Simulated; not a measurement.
# Relaxation of AlAgSe2

The start is AlAgSe2, a structure type of another compound, with these elements put in. Where does it settle when we relax cell and atoms, and what is it like there?

Method: DFT, PBE, no spin polarisation, plane waves, PAW.

**1. Geometry**

The structure is tetragonal, space group I-42d (No. 122). Conventional cell: a = 5.969 Å, b = 5.969 Å, c = 11.216 Å, α = 90.00°, β = 90.00°, γ = 90.00°. Al (site symmetry -4) has 4 Se at 2.50 Å as nearest neighbours. Around Ag (site symmetry -4) lie 4 Se at 2.57 Å. Around Se (site symmetry 2) lie 2 Al at 2.50 Å and 2 Ag at 2.57 Å.

As a file:

```
Al Ag Se
1.0
     0.00000    5.96910    0.00000
     5.96910    0.00000    0.00000
     2.98455    2.98455   -5.60788
Al Ag Se
2 2 4
Direct
  0.50000 0.50000 0.00000
  0.25000 0.75000 0.50000
  0.00000 0.00000 0.00000
  0.75000 0.25000 0.50000
  0.37500 0.38500 0.75000
  0.61500 0.12500 0.25000
  0.87500 0.86500 0.75000
  0.13500 0.62500 0.25000
```

The first density is read from a saved solution for the starting cell.

**2. Relaxing**

input.yaml reads:

```yaml
crystal:
  lattice:
    - [0.0, 5.969099, 0.0]
    - [5.969099, 0.0, 0.0]
    - [2.98455, 2.98455, -5.607881]
  atoms:
    - { symbol: Al, position: [0.5, 0.5, 0.0] }
    - { symbol: Al, position: [0.25, 0.75, 0.5] }
    - { symbol: Ag, position: [0.0, 0.0, 0.0] }
    - { symbol: Ag, position: [0.75, 0.25, 0.5] }
    - { symbol: Se, position: [0.375, 0.385, 0.75] }
    - { symbol: Se, position: [0.615, 0.125, 0.25] }
    - { symbol: Se, position: [0.875, 0.865, 0.75] }
    - { symbol: Se, position: [0.135, 0.625, 0.25] }
  symmetry: { tolerance: 0.0003 }
kpoints:
  mp_grid: { grid: [5, 5, 5], shift: [0, 0, 0] }
magnetization:
  spin_polarized: false
scf:
  occupations: { method: fermi_dirac }
  lower_state_search: "off"
hamiltonian:
  pseudopotentials: { kind: paw }
  xc: pbe
basis:
  ecutwfc: 420
  fft_grid_basis: typed
relax:
  max_steps: 60
  cell: { p_target: 0.0 }
output:
  forces: true
  stress: true
  eigenvalues: true
  bader: true
  populations: true
  elf: true
  write_potential: true
  volumetric_format: npy
  dos:
    e_range: [-12, 8]
    de: 0.05
    projected: { site_lists: { Ag: [Ag], Al: [Al], Se: [Se] } }
checkpoint:
  read: saved_state
```

Started as:

```bash
$ dft run input.yaml --threads 2 --pin off --max-ram 3584MiB --backend cpu --events-out ev --progress --plain --runs-dir out
```

The log of the run, cut to the lines that bear on the results:

```text
Warning: checkpoint.read: basis.xc_grid differs: saved 1, current 2 (points along each axis for each point of the dense box; where the key is left out runs that use forces, runs that use the stress, dielectric runs by a finite field, finite-displacement phonons, runs of [...]
Warning: RAYON_NUM_THREADS=2 ignored (pool sized by the plan → 2); use --threads N
[...]
Pseudopotentials: kind: paw
Pseudopotential: Al, paw, valence charge 3, recommended cutoff 420 eV (normal), Al.paw
Pseudopotential: Ag, paw, valence charge 19, recommended cutoff 420 eV (normal), Ag.paw
Pseudopotential: Se, paw, valence charge 16, recommended cutoff 420 eV (normal), Se.paw
Functional definition: PBE
[...]
Crystal: 8 atoms, lattice volume = 199.810 Å³
Basis set: ecut = 420 eV, 3903 PW (Γ), exchange–correlation on 80×80×96 points (8 copies of the dense FFT grid, shifted against one another)
Bands: 65, of which v1, the nominal top of the filled ones, is band 54 counted from 1 (53 counted from 0)
Symmetry: 8 space group operations
Space group: I-42d (ITA 122), of the structure as read, at distance tolerance 1.8e-3 Å
k-points: 18 of 125 (time reversal used)
[...]
SCF iter   1: F=—  HF=-38137.014459 eV  |F-HF|=—  |Δ(HF+E_count)|=         —  Δρ=4.37e-4  dr2=3.64e-4  ethr=6.01e-7  ⟨swp⟩=3.0  Hψ=6918  notcnv=0
[...]
relax step   1: F+E_penalty+E_count = -38137.01521774 eV  Δ(F+E_penalty+E_count) = +0.000e0 eV  max|allowed force component| = 1.225e0 eV/Å  Δτ_max = 0.0000 Å  P = +0.292 GPa  Ω = 199.810 Å³  (5 SCF iters, dr2 threshold 1.00e-7 eV, accepted)
[...]
relax step   3: F+E_penalty+E_count = -38137.37819099 eV  Δ(F+E_penalty+E_count) = -7.376e-3 eV  max|allowed force component| = 6.399e-3 eV/Å  Δτ_max = 0.0020 Å  P = +0.016 GPa  Ω = 202.132 Å³  energy of the carried Pulay correction = -3.965e-4 eV  (4 SCF iters, dr2 threshold 8.00e-7 eV, accepted)
[...]
relax step   4: F+E_penalty+E_count = -38137.38043269 eV  Δ(F+E_penalty+E_count) = -2.242e-3 eV  max|allowed force component| = 1.597e-3 eV/Å  Δτ_max = 0.0001 Å  P = +0.047 GPa  Ω = 201.931 Å³  energy of the carried Pulay correction = -3.624e-4 eV  (5 SCF iters, dr2 threshold 1.16e-7 eV, accepted)
[...]
SCF iter   3: F=—  HF=-38137.380454 eV  |F-HF|=—  |Δ(HF+E_count)|=   4.71e-7  Δρ=1.51e-5  dr2=4.54e-7  ethr=2.27e-9  ⟨swp⟩=2.0  Hψ=1664  notcnv=0
```

**3. More of the same log**

The log, continued:

```text
SCF iter   4: F=—  HF=-38137.380454 eV  |F-HF|=—  |Δ(HF+E_count)|=   1.20e-7  Δρ=3.59e-6  dr2=3.37e-8  ethr=4.20e-10  ⟨swp⟩=2.0  Hψ=1983  notcnv=0
SCF iter   5: F=-38137.380454 eV  HF=-38137.380454 eV  |F-HF|=2.87e-9  |Δ(HF+E_count)|=   2.61e-8  Δρ=8.95e-7  dr2=1.96e-9  ethr=8.26e-12  ⟨swp⟩=7.5  Hψ=6637  notcnv=0
SCF 5 converged in 5 iterations: F = -38137.380454 eV  dr2 = 1.96e-9
relax step   5: F+E_penalty+E_count = -38137.38045430 eV  Δ(F+E_penalty+E_count) = -2.161e-5 eV  max|allowed force component| = 5.793e-4 eV/Å  Δτ_max = 0.0005 Å  P = -0.004 GPa  Ω = 202.121 Å³  energy of the carried Pulay correction = -3.947e-4 eV  (5 SCF iters, dr2 threshold 8.92e-9 eV, accepted)
Basis set: ecut = 420 eV, 3995 PW (Γ), exchange–correlation on 90×90×96 points (8 copies of the dense FFT grid, shifted against one another)
Initial wavefunctions: pseudopotential atomic-orbital guess (no wavefunctions were taken with the density)
iter 1 solved again at ethr=3.48e-7 eV; its pass at ethr=3.10e-3 eV (dr2=3.76e-4 eV) is discarded
SCF iter   1: F=—  HF=-38137.372634 eV  |F-HF|=—  |Δ(HF+E_count)|=         —  Δρ=3.77e-4  dr2=7.63e-6  ethr=3.48e-7  ⟨swp⟩=3.0  Hψ=7025  notcnv=0
preconditioner: auto → Resta (q_TF=auto, 2.458 Å⁻¹)  ε∞=5.3  [insulator: Δε(μ)=1.105 eV  Ē_g=9.075 eV  σ=0.100 eV  W_gap=0.98  n_scr=60 (ndim 8)  ℏωp=18.8 eV  f_vac=0.101  D(μ)=0.01/eV (n_scr^D=0)  ε∞_Penn≈5.3]
SCF iter   2: F=—  HF=-38137.378789 eV  |F-HF|=—  |Δ(HF+E_count)|=   6.15e-3  Δρ=1.90e-4  dr2=1.67e-6  ethr=7.06e-9  ⟨swp⟩=2.0  Hψ=1639  notcnv=0
SCF iter   3: F=—  HF=-38137.380808 eV  |F-HF|=—  |Δ(HF+E_count)|=   2.02e-3  Δρ=3.21e-5  dr2=1.68e-7  ethr=1.54e-9  ⟨swp⟩=2.0  Hψ=1664  notcnv=0
SCF iter   4: F=—  HF=-38137.380860 eV  |F-HF|=—  |Δ(HF+E_count)|=   5.22e-5  Δρ=6.78e-6  dr2=2.50e-8  ethr=1.55e-10  ⟨swp⟩=2.0  Hψ=2110  notcnv=0
SCF iter   5: F=—  HF=-38137.380862 eV  |F-HF|=—  |Δ(HF+E_count)|=   2.13e-6  Δρ=2.08e-6  dr2=7.95e-9  ethr=2.31e-11  ⟨swp⟩=2.0  Hψ=1542  notcnv=0
SCF iter   6: F=—  HF=-38137.380862 eV  |F-HF|=—  |Δ(HF+E_count)|=   1.57e-7  Δρ=6.69e-7  dr2=1.55e-9  ethr=7.36e-12  ⟨swp⟩=2.0  Hψ=1639  notcnv=0
SCF iter   7: F=—  HF=-38137.380862 eV  |F-HF|=—  |Δ(HF+E_count)|=   3.35e-9  Δρ=2.85e-7  dr2=3.37e-10  ethr=1.44e-12  ⟨swp⟩=2.0  Hψ=1567  notcnv=0
SCF iter   8: F=-38137.380862 eV  HF=-38137.380862 eV  |F-HF|=7.28e-12  |Δ(HF+E_count)|=  2.91e-10  Δρ=3.52e-8  dr2=3.98e-12  ethr=1.00e-12  ⟨swp⟩=6.1  Hψ=5028  notcnv=0
SCF 6 converged in 8 iterations: F = -38137.380862 eV  dr2 = 3.98e-12
relax step   6: F+E_penalty+E_count = -38137.38086223 eV  Δ(F+E_penalty+E_count) = -4.079e-4 eV  max|allowed force component| = 5.975e-4 eV/Å  Δτ_max = 0.0000 Å  P = -0.003 GPa  Ω = 202.121 Å³  stress off target by 6.00e-3 GPa  SCF on the basis re-selected at this cell (its energy is not comparable with the rows above)  (8 SCF iters)
basis re-selected at this cell: Δ(F+E_penalty+E_count) = -4.079e-4 eV, ΔP = +0.001 GPa vs the last step (what re-selecting the basis moved, of the pressure what is left beyond the Pulay correction that the steps carried, after the strain that the cell walked since its last selection, with what the two solves' SCF thresholds leave and, on support functions, any second-order correction that the steps lacked; it is no measure of the basis error at this ecutwfc). The dense FFT grid was sized anew with the basis: this SCF ran on 45×45×48 points, the steps before it on 40×40×48, so part of this shift can come from that change (see relax.cell in the input reference). This SCF's stress stands 6.00e-3 GPa from its target on what of the cell is left free (relax.cell.stress_tol is 5.00e-2 GPa) and its largest allowed force component is 5.97e-4 eV/Å (relax.f_tol is 1.00e-2 eV/Å): within both
SCF converged after 8 iterations
Free energy (F): -38137.380862 eV
Harris-Foulkes:  -38137.380862 eV  (|F-HF|=7.28e-12)
Internal energy: -38137.380465 eV  (E = F + TS)
E sigma→0 (E₀):  -38137.380663 eV
Entropy (-TS):   -0.000397 eV (-0.050 meV/atom)
Fermi energy:    7.446230 eV
--- Per-component energies (eV) ---
  E_band       = -2379.731913
  E_kinetic    = 1575.694235
  E_local      = -17781.788177  (includes V_loc(G=0)·N_el)
  E_nonlocal   = -2199.383978
  E_hartree    = 8451.488652
  E_xc         = -863.879862
  E_vxc        = -917.489164  (∫ρ·V_xc dr)
  E_paw        = -16387.513501  (= ΣΔE_a)
  E_vpaw       = 40.259396  (= ΣTr[D̂ρ^β])
  E_aug_tail   = -0.001758  (compensation charges beyond the density's cutoff)
  E_ewald      = -10931.996077
  E_smearing   = -0.000397  (= −TS)
  E_closure    = 0.000000  (closes the sum)
  Σ components = -38137.380862   (vs F -38137.380862, Δ=0.00e0)
--- Forces (eV/Å), atoms counted from 1 ---
  atom   1  Al     0.00000000     0.00000000    -0.00000000
  atom   2  Al    -0.00000000     0.00000000    -0.00000000
  atom   3  Ag     0.00000000     0.00000000    -0.00000000
  atom   4  Ag     0.00000000     0.00000000    -0.00000000
  atom   5  Se     0.00059749    -0.00000000     0.00000000
  atom   6  Se     0.00000000    -0.00059749    -0.00000000
  atom   7  Se    -0.00059749     0.00000000    -0.00000000
  atom   8  Se    -0.00000000     0.00059749     0.00000000
  max |Σ_I F_I| component: 7.22e-17 eV/Å
--- Stress (GPa, compression-positive) ---
       -0.001403      -0.000000       0.000000
       -0.000000      -0.001403       0.000000
        0.000000       0.000000      -0.006004
  P = ⅓ Tr σ = -0.0029 GPa (-0.029 kbar)
--- Band table (eV; the first three rows and the last of 18) ---
  k-point 0: bands = ["-83.5713", "-83.5713", "-47.0961", "-47.0955", "-47.0762", "-47.0762", "-47.0758", "-47.0758", "-40.2432", "-40.2432", "-40.2432", "-40.2432", "-40.2416", "-40.2415", "-40.2414", "-40.2414", "-40.2015", "-40.2015", "-40.2014", "-40.2014", "-40.1778", "-40.1776", "-40.1774", "-40.1774", "-40.1706", "-40.1706", "-40.1705", "-40.1705", "-6.4854", "-5.5094", "-5.5094", "-5.4702", "0.6548", "2.4146", "2.6694", "2.7243", "3.0510", "3.0510", "3.1559", "3.2461", "3.2461", "3.4148", "3.8160", "3.8160", "3.9262", "4.0251", "4.4055", "4.5534", "5.1013", "5.2346", "5.2346", "6.4997", "6.4997", "6.7501", "7.8538", "9.3255", "10.1736", "11.4941", "11.4941", "11.7637", "12.0356", "12.0356", "12.0602", "12.6303", "14.0000"]
  k-point 1: bands = ["-83.5713", "-83.5713", "-47.0960", "-47.0955", "-47.0762", "-47.0762", "-47.0758", "-47.0758", "-40.2432", "-40.2432", "-40.2432", "-40.2432", "-40.2416", "-40.2415", "-40.2414", "-40.2414", "-40.2015", "-40.2015", "-40.2014", "-40.2014", "-40.1778", "-40.1776", "-40.1774", "-40.1774", "-40.1706", "-40.1706", "-40.1705", "-40.1705", "-6.4023", "-5.5851", "-5.5124", "-5.5124", "0.7813", "1.9972", "2.8501", "2.8768", "3.0652", "3.0652", "3.0670", "3.3127", "3.3127", "3.6506", "3.7686", "3.7686", "3.8800", "4.0201", "4.4065", "4.4234", "5.3117", "5.4259", "5.4259", "6.1346", "6.2869", "6.2869", "8.8226", "9.6096", "10.3130", "10.6795", "10.6795", "10.8215", "11.5990", "12.4386", "12.4966", "12.4966", "15.1238"]
  k-point 2: bands = ["-83.5713", "-83.5713", "-47.0959", "-47.0957", "-47.0762", "-47.0762", "-47.0758", "-47.0758", "-40.2432", "-40.2432", "-40.2432", "-40.2432", "-40.2416", "-40.2416", "-40.2414", "-40.2414", "-40.2015", "-40.2015", "-40.2014", "-40.2014", "-40.1777", "-40.1777", "-40.1774", "-40.1774", "-40.1706", "-40.1706", "-40.1705", "-40.1705", "-6.1736", "-5.8638", "-5.5173", "-5.5173", "1.1012", "1.5171", "2.8466", "2.8811", "3.1354", "3.1354", "3.2774", "3.2774", "3.3433", "3.8201", "3.8650", "3.8650", "3.8934", "4.0355", "4.1728", "4.3614", "5.5735", "5.5735", "5.5944", "5.7347", "6.0894", "6.0894", "9.7860", "9.7860", "10.0899", "10.1450", "10.1727", "10.5267", "10.8800", "11.6884", "13.3852", "13.3852", "14.4015"]
  k-point 17: bands = ["-83.5713", "-83.5713", "-47.0959", "-47.0957", "-47.0760", "-47.0760", "-47.0759", "-47.0759", "-40.2432", "-40.2432", "-40.2432", "-40.2432", "-40.2415", "-40.2415", "-40.2415", "-40.2414", "-40.2015", "-40.2015", "-40.2014", "-40.2014", "-40.1776", "-40.1776", "-40.1775", "-40.1775", "-40.1706", "-40.1706", "-40.1705", "-40.1705", "-6.0692", "-5.7975", "-5.6243", "-5.5691", "1.0784", "1.4550", "2.5150", "2.7185", "2.9509", "3.1242", "3.2452", "3.3610", "3.4254", "3.4896", "3.5940", "3.7160", "4.0478", "4.1751", "4.4644", "4.5677", "5.4474", "5.5352", "5.8137", "5.9683", "6.4039", "6.4049", "9.5558", "9.6226", "10.3835", "10.3938", "11.5953", "11.8266", "12.1222", "12.5623", "12.6148", "12.9100", "13.0529"]
--- Relaxed structure (5 steps of the walk, 5 accepted, 1 SCFs on fresh bases) ---
  F+E_penalty+E_count = -38137.38086223 eV   max|allowed force component| = 5.975e-4 eV/Å   (the final SCF, on the basis selected at the relaxed cell)
  cell:  # Å, volume = 202.1213 Å³
    - [-5.9946188541666e-15, 6.027682318706209, 2.6871479256978323e-7]
    - [6.027682318706209, -5.994618854231047e-15, 2.687147925712286e-7]
    - [3.013841407353618, 3.013841407353618, -5.563029261738983]
  atoms:
    - { symbol: Al, position: [0.49999999999999994, 0.49999999999999994, 0.0] }
    - { symbol: Al, position: [0.2500000000000001, 0.7500000000000001, 0.49999999999999994] }
    - { symbol: Ag, position: [-5.818022002084762e-19, 2.8935660656091273e-19, -5.10229149544857e-26] }
    - { symbol: Ag, position: [0.7500000000000001, 0.2500000000000001, 0.49999999999999994] }
    - { symbol: Se, position: [0.3750000000000001, 0.41035472311054466, 0.75] }
    - { symbol: Se, position: [0.5896452768894556, 0.12500000000000006, 0.2499999999999999] }
    - { symbol: Se, position: [0.8750000000000002, 0.8396452768894558, 0.75] }
    - { symbol: Se, position: [0.1603547231105445, 0.6249999999999999, 0.25000000000000006] }
--- Löwdin populations: 8 sites ---
  site symbol       q [e]
     0     Al      2.4895
     1     Al      2.4895
     2     Ag     18.4668
     3     Ag     18.4668
     4     Se     16.4137
     5     Se     16.4137
     6     Se     16.4137
     7     Se     16.4137
  spilling = 0.004005 (of n_electrons = 108.000000)
--- Bader charges: 8 sites ---
  site symbol  charge [e]  shift [e]
     0     Al      2.1047     0.0006
     1     Al      2.1047     0.0006
     2     Ag      0.2921     0.0016
     3     Ag      0.2921     0.0016
     4     Se     -1.1984     0.0005
     5     Se     -1.1984     0.0005
     6     Se     -1.1984     0.0005
     7     Se     -1.1984     0.0005
  estimated error of the sums over rays = 3.9e-4 e
```

It took 2 min on 2 threads of an Arm CPU, shared host; peak memory 0.59 GiB.

Relaxation path:

| step | energy from step 1 (eV/cell) | largest force component (eV/Å) | pressure (GPa) | volume (Å³) |
| --- | --- | --- | --- | --- |
| 1 | 0.0000 | 1.2252 | 0.29 | 199.81 |
| 2 | -0.3556 | 0.0091 | -0.26 | 203.19 |
| 3 | -0.3630 | 0.0064 | 0.02 | 202.13 |
| 4 | -0.3652 | 0.0016 | 0.05 | 201.93 |
| 5 | -0.3652 | 0.0006 | 0.00 | 202.12 |
| 6 | -0.3656 | 0.0006 | 0.00 | 202.12 |

Step 1 is the start. Step 6 repeats the geometry before on a plane-wave basis chosen anew for that cell, so the energy can jump there without any move; the table keeps such jumps.

| input's cell | before | after | change |
| --- | --- | --- | --- |
| a (Å) | 5.969 | 6.028 | +1.0 % |
| b (Å) | 5.969 | 6.028 | +1.0 % |
| c (Å) | 7.019 | 7.008 | -0.2 % |
| α (°) | 64.84 | 64.53 | -0.31° |
| β (°) | 64.84 | 64.53 | -0.31° |
| volume (Å³/atom) | 24.98 | 25.27 | +1.2 % |

The largest move, 0.15 Å, apart from the change of the cell, is shared by several atoms, Se5 among them.

**4. Total and projected density of states**

States per cell by energy window, from dos.tsv and pdos.tsv (tetrahedra; eV from the Fermi level):

| from | to | total | Ag s | Ag d | Al s | Al p | Se p |
| --- | --- | --- | --- | --- | --- | --- | --- |
| -5.0 | -4.5 | 4.14 | 0.19 | 1.27 | 0.02 | 0.53 | 2.07 |
| -4.5 | -4.0 | 8.28 | 0.18 | 4.72 | 0.04 | 0.35 | 2.96 |
| -4.0 | -3.5 | 7.57 | 0.25 | 4.21 | 0.03 | 0.34 | 2.68 |
| -3.5 | -3.0 | 5.78 | 0.11 | 4.36 | 0.04 | 0.26 | 0.97 |
| -3.0 | -2.5 | 2.57 | 0.09 | 1.29 | 0.01 | 0.21 | 0.93 |
| -2.5 | -2.0 | 3.45 | 0.03 | 1.33 | 0.04 | 0.18 | 1.69 |
| -2.0 | -1.5 | 3.85 | 0.04 | 1.18 | 0.02 | 0.17 | 2.27 |
| -1.5 | -1.0 | 2.63 | 0.02 | 0.69 | 0.01 | 0.07 | 1.74 |
| -1.0 | -0.5 | 1.73 | 0.01 | 0.43 | 0.00 | 0.04 | 1.19 |
| -0.5 | 0.0 | 0.00 | 0.00 | 0.00 | 0.00 | 0.00 | 0.00 |
| 0.0 | 0.5 | 0.00 | 0.00 | 0.00 | 0.00 | 0.00 | 0.00 |
| 0.5 | 1.0 | 0.01 | 0.00 | 0.00 | 0.00 | 0.00 | 0.00 |
| 1.0 | 1.5 | 0.09 | 0.03 | 0.00 | 0.02 | 0.00 | 0.02 |
| 1.5 | 2.0 | 0.35 | 0.08 | 0.00 | 0.10 | 0.04 | 0.07 |
| 2.0 | 2.5 | 2.33 | 0.22 | 0.02 | 0.55 | 0.61 | 0.43 |
| 2.5 | 3.0 | 2.47 | 0.26 | 0.02 | 0.33 | 0.88 | 0.39 |

On the mesh the valence top lies at -0.70 eV and the conduction bottom at 0.41 eV on this scale.

**5. Atomic charges**

Gathered by element (positive charge: electrons given up): Löwdin charges also hold the electrons that the projection spills.

| element | atoms | Bader charge (e) | Bader volume (Å³) | Löwdin charge (e) |
| --- | --- | --- | --- | --- |
| Al | 2 | +2.10 | 7.3 | +0.51 |
| Ag | 2 | +0.29 | 24.4 | +0.53 |
| Se | 4 | -1.20 | 34.7 | -0.41 |

The Löwdin projection spills 0.4 % of the electrons and depends on the orbitals chosen; where it disagrees with Bader's partition, neither is an observable.

**6. Maps of the fields**

Maps in the plane spanned by a and b at height 0.500 along c (axes of the input's cell), one cell: a runs left to right (18 points from zero), b bottom to top (18 points), 90° apart. Inside the augmentation spheres the fields are the smooth ones.

Valence density. Ten steps from '0' (0.01 e/Å³) to '9' (17.30 e/Å³), finer at the low end (step k begins (100^(k/10) - 1)/99 of the way up):
```
111111111100000001
111111111000000001
111100111000000000
011000011000000000
011000011000000000
011100111100000000
011111111110000000
111111111110000000
111100001111000001
111000000111111111
100000000012344321
000000000013688631
000000000014899841
000000000014899841
000000000013688631
000000000112344321
100000011111111111
110000111110000011
```

ELF. Ten even steps from '0' (0.01) to '9' (0.79):
```
776435787642001257
788634886421000256
678300364210000124
354011033100000001
133011045310000000
246300387642100001
468843688765200012
678753467775210024
777631246764211125
676410124532122123
455200012221344312
222100000113677631
110000000124799742
100000001124799742
100000122213677631
221000255421344312
542101467632122123
764213677752111246
```

Atoms within 0.2 Å of the plane, in fractions of a and b: Al at (0.25, 0.75), Ag at (0.75, 0.25).

Along short contacts, where the density is least:

| contact | length (Å) | minimum at (fraction) | density (e/Å³) | ELF |
| --- | --- | --- | --- | --- |
| Al1–Se5 | 2.425 | none clear | – | – |

```
fraction  Al1–Se5
     0.2     0.11
     0.3    0.242
     0.4    0.374
     0.5    0.511
     0.6    0.753
     0.7     1.51
     0.8     6.59
```

(Smooth valence density in e/Å³ at fractions of each contact.)

**7. Summary of results**

| quantity | value |
| --- | --- |
| moves | 4 |
| energy gained | 45.7 meV/atom |
| largest move | 0.15 Å (Se) |
| space group (0.01 Å), before / after | I-42d / I-42d |
| cell | a = 6.028 Å, b = 6.028 Å, c = 7.008 Å, α = 64.53°, β = 64.53°, γ = 90.00° |
| volume | 25.27 Å³/atom (+1.2 %) |
| pressure at the end | 0.00 GPa |
| formation energy (elements from separate runs) | -0.62 eV/atom |
| gap (mesh) | 1.10 eV, direct |
| Bader charges | Al +2.10, Ag +0.29, Se -1.20 e |

The volume grew by 1.2 %, and the largest move of an atom is 0.15 Å apart from the change of the cell; the energy fell by 45.7 meV per atom. With 8 symmetry operations imposed, the end may be a saddle point towards distortions that break them. There is a gap of 1.10 eV, direct at the points sampled; within 0.7 eV of the edges the states project mainly on Se p (68 %) and Ag d (25 %) below and Ag s (34 %), Al s (26 %) and Se s (21 %) above. Gaps from semilocal functionals tend to lie below the measured ones. Al loses most charge (+2.10 e on average) and Se gains most (-1.20 e). Set against separate runs on the elements (Al fcc, Ag fcc, Se trigonal (grey) selenium), it forms at -0.62 eV per atom, which says nothing yet of rival compounds.
